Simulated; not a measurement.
**YSe, single run**

Launch command:

```bash
dft run input.yaml --threads 1 --pin off --max-ram 2560MiB --backend cpu --events-out ev --progress --plain --runs-dir out
```

The input file (plane waves):

```yaml
crystal:
  lattice:
    - [-0.0460912, 2.3113275, 2.28234701]
    - [2.22385266, 0.02755454, 2.20870126]
    - [2.22977094, 2.24360083, 0.02163547]
  atoms:
    - { symbol: "Y", position: [0.512522, 0.479895, 0.510174] }
    - { symbol: Se, position: [0.021924, 0.999636, 0.984508] }
kpoints:
  mp_grid: { grid: [5, 6, 6], shift: [0.5, 0.5, 0.5] }
magnetization:
  spin_polarized: false
scf:
  occupations: { method: fermi_dirac }
  max_iter: 50
hamiltonian:
  pseudopotentials: { kind: paw }
  xc: r2scan
basis:
  ecutwfc: 500
output:
  forces: true
  stress: true
  eigenvalues: true
```

Origin of the cell: a known structure type with other elements, at an estimated volume, so it need not be a known compound.

The smearing width isn't typed, so it takes its default of 0.1 eV.

Output (shortened):

```
Pseudopotentials: kind: paw
Pseudopotential: Y, paw, valence charge 11, recommended cutoff 500 eV (meta_gga), Y.paw
Pseudopotential: Se, paw, valence charge 16, recommended cutoff 500 eV (meta_gga), Se.paw
Functional definition: r2SCAN
  exchange = r2scan_x(k0 = k0, k1 = k1, a1 = a1)
  correlation = r2scan_c
Crystal: 2 atoms, lattice volume = 22.748 Å³
Basis set: ecut = 500 eV, 557 PW (Γ), exchange–correlation on 96×96×96 points (64 copies of the dense FFT grid, shifted against one another)
Bands: 18, of which v1, the nominal top of the filled ones, is band 14 counted from 1 (13 counted from 0)
Symmetry: 1 space group operations
Space group: P1 (ITA 1), of the structure as read, at distance tolerance 2.8e-5 Å
[… 7 lines left out …]
Initial density: superposition of atomic densities (neutral atoms: chi_scale 0, normalization atom), corrected by the library's trained network
Functional: x = r2scan, c = r2scan; τ floored in thin density (d = 2e-4 eV/Å³)
SCF iter   1: F=—  HF=-9329.459919 eV  Δρ=2.19e-2  dr2=1.19e-1  dr2_τ=2.62e-1
SCF iter   2: F=—  HF=-9329.652845 eV  Δρ=1.46e-2  dr2=5.05e-2  dr2_τ=1.04e-3  defer=3
SCF iter   3: F=—  HF=-9329.652041 eV  Δρ=3.50e-3  dr2=2.33e-3  dr2_τ=1.26e-4  defer=3
SCF iter   4: F=—  HF=-9329.653841 eV  Δρ=1.47e-3  dr2=2.82e-4  dr2_τ=2.43e-5  defer=3
SCF iter   5: F=—  HF=-9329.654116 eV  Δρ=6.77e-4  dr2=7.67e-5  dr2_τ=7.40e-6  defer=3
SCF iter   6: F=—  HF=-9329.654228 eV  Δρ=1.40e-4  dr2=1.88e-6  dr2_τ=3.32e-7  defer=3
SCF iter   7: F=—  HF=-9329.654234 eV  Δρ=3.61e-5  dr2=1.46e-7  dr2_τ=1.18e-8  defer=3
SCF iter   8: F=-9329.654234 eV  HF=-9329.654234 eV  Δρ=6.90e-6  dr2=7.77e-9  dr2_τ=1.76e-10
SCF 1 converged in 8 iterations: F = -9329.654234 eV  dr2 = 7.77e-9
SCF converged after 8 iterations
Free energy (F): -9329.654234 eV
Harris-Foulkes:  -9329.654234 eV  (|F-HF|=6.11e-9)
Internal energy: -9329.626473 eV  (E = F + TS)
E sigma→0 (E₀):  -9329.640353 eV
Entropy (-TS):   -0.027761 eV (-13.881 meV/atom)
[… 16 lines left out …]
  Σ components = -9329.654234   (vs F -9329.654234, Δ=0.00e0)
--- Forces (eV/Å), atoms counted from 1 ---
  atom   1  Y     -0.660638    -1.348237     3.145291
  atom   2  Se     0.660651     1.348266    -3.145351
  max |Σ_I F_I| component: 6.03e-5 eV/Å
--- Stress (GPa, compression-positive) ---
      287.933765      -1.043217      -0.591337
       -1.043217     276.695525       5.552560
       -0.591337       5.552560     307.084873
  P = ⅓ Tr σ = 290.5714 GPa (2905.714 kbar)
```

Problem. What is wrong with this input?

Solution. It holds a lattice far too small: `crystal.lattice` scaled. Self-consistency was reached. Its numbers aren't properties of the system.

Time: 16 s on 1 thread of AMD EPYC 7R43 64-Core Processor (Zen 3), with other jobs on the host, peak memory 0.46 GiB, from the program's own first density.
